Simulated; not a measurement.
The elements of this relaxed trial crystal are hidden behind letters.

```
lattice vectors (Å)
  -2.7972    2.7972    5.5765
   2.7972   -2.7972    5.5765
   2.7972    2.7972   -5.5765
fractional positions
X 0.0000 0.0000 0.0000
Z 0.7500 0.2500 0.5000
Z 0.5000 0.5000 0.0000
Z 0.2500 0.7500 0.5000
Q 0.8850 0.3509 0.0000
Q 0.6491 0.6491 0.5341
Q 0.3509 0.8850 0.0000
Q 0.1150 0.1150 0.4659
```

Method: DFT PBE, scalar-relativistic, plane waves, PAW. The final run on the 8-atom cell used 420 eV, a Γ-centred 8×8×8 mesh, 0.02 eV smearing and no spin polarisation.

- Space group: I-42m (No. 121)
- Conventional cell: a = 5.594 Å, c = 11.153 Å
- Volume per atom: 21.82 Å³
- Density: 4.96 g/cm³
- Energy over the elements: −0.723 eV/atom
- Gap on the 8×8×8 mesh of the 8-atom cell: 1.74 eV

Energies are uncorrected and count from the elements' standard states at the same level.

Task: X is an s-block element of period 2, Z is a d-block element of period 4 and Q is a p-block element of period 4. Which elements are they?

Result: X = Be, Z = Zn, Q = Se, so the formula is BeZn3Se4. Density times volume gives a mean mass of 4.96 × 21.82/1.6605 = 65.2 u per atom, and this set has 65.1 u. Among the elements that the hints allow, noble gases aside, only these give it. Be has 4 Se at 2.26 Å; Zn on a site of symmetry -4 is surrounded by 4 Se at 2.47 Å; Se is surrounded by 1 Be at 2.26 Å and 3 Zn at 2.47–2.49 Å; 1 more site not described.

Kohn–Sham gaps at this level usually fall short of measured ones. A later test with randomly moved atoms came back to the same energy, though modes that don't fit the test's cell weren't probed.

Wall-clock times with 8 atoms in the input, where recorded: PBE single point, 15 s; PBE cell relaxation (2 runs), 83 s to 4.7 min each. They ran on one thread of AMD EPYC (Zen 3). Launch command: `dft run input.yaml --threads 1 --pin off --max-ram 2560MiB --backend cpu --events-out ev --progress --plain --runs-dir out`. Each time covers all that its run computed. The hosts were shared, and the program was a development build.
